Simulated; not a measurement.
## Equation of state of lanthanum, diamond

Computed with DFT, RPBE, plane waves (420 eV) with PAW, scalar-relativistic. (PAW data from PBE, frozen cores regenerated.)

The cell is scaled uniformly from the relaxed one, with fractional coordinates and shape fixed. Energies are extrapolated to zero smearing, pressures are those at the given smearing. Magnetic state: spin not included.

| V (Å³/atom) | E − E₀ (meV/atom) | P (GPa) |
| --- | --- | --- |
| 33.910 | 80.0 | 6.90 |
| 35.451 | 30.1 | 3.93 |
| 36.993 | 5.4 | 1.68 |
| 38.534 | 0.1 | -0.01 |
| 40.076 | 9.0 | -1.23 |
| 41.617 | 28.2 | -2.10 |
| 43.158 | 54.5 | -2.68 |

Fit a third-order Birch-Murnaghan equation.

V₀ = 38.27 Å³/atom, B₀ = 38 GPa, B₀′ = 6.6.

Timing: 7 timed runs behind this (RPBE equation of state; inputs of 2 atoms) took 0.89 to 1.4 s of wall time each (median 0.97 s), on 2 threads (processor not recorded). The program was a development build.
